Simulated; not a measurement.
Two states of YCoN

```
Co N Y
1.0
     4.35706    0.00000    0.00000
    -2.14385   -3.87834    0.00000
     0.00000    0.00000   22.92310
Co N Y
3 3 3
Direct
  0.30914 0.67160 0.04979
  0.26561 0.62289 0.23054
  0.27809 0.65648 0.40648
  0.32668 0.68217 0.13302
  0.27464 0.69636 0.32238
  0.26015 0.62791 0.50154
  0.95686 0.99697 0.13436
  0.93240 0.00435 0.30964
  0.88427 0.00240 0.50708
```

Single point with r2SCAN. Cutoff 500 eV, PAW datasets, 5×5×1 (shifted by 0.5, 0.5, 0 steps) k mesh, fermi-dirac filling (width 0.0394 eV).

State A: Co1 up, Co2 down, Co3 up (collinear spin). State B: Co1 up, Co2 up, Co3 up (collinear spin).

Question: Compare the two self-consistent states.

Answer: State A is lower by 1.7 meV an atom at zero smearing. So small a gap isn't resolved on this mesh where a state is a metal.

| state | free energy (meV/atom) | largest moment in a small sphere (μB) | net moment (μB/cell) | gap on mesh (eV) | pressure (GPa) | largest force (eV/Å) |
| --- | --- | --- | --- | --- | --- | --- |
| A | 0.0 | 1.96 | 2.81 | metal | -9.1 | 1.56 |
| B | 1.7 | 1.97 | 6.76 | metal | -9.1 | 1.54 |

Origin: a slab in vacuum, so it need not be a known compound. Caveats: the exchange-correlation potential is rough where the density is thin; semilocal functionals often miss the gap of such magnets; the k mesh is coarse if the cell is a metal; atoms or cell far from equilibrium; stress is the mean over slab and vacuum.

Cost: of two timed runs behind this (inputs of 9 atoms), the shorter took 2.2 min of wall time and the longer 2.3 min, on 2 threads of AMD EPYC 9R45 (Zen 5). Launch command: `dft run input.yaml --threads 2 --pin off --max-ram 5120MiB --backend cpu --events-out ev --progress --plain --runs-dir out`. The hosts were shared, and the program was a development build.
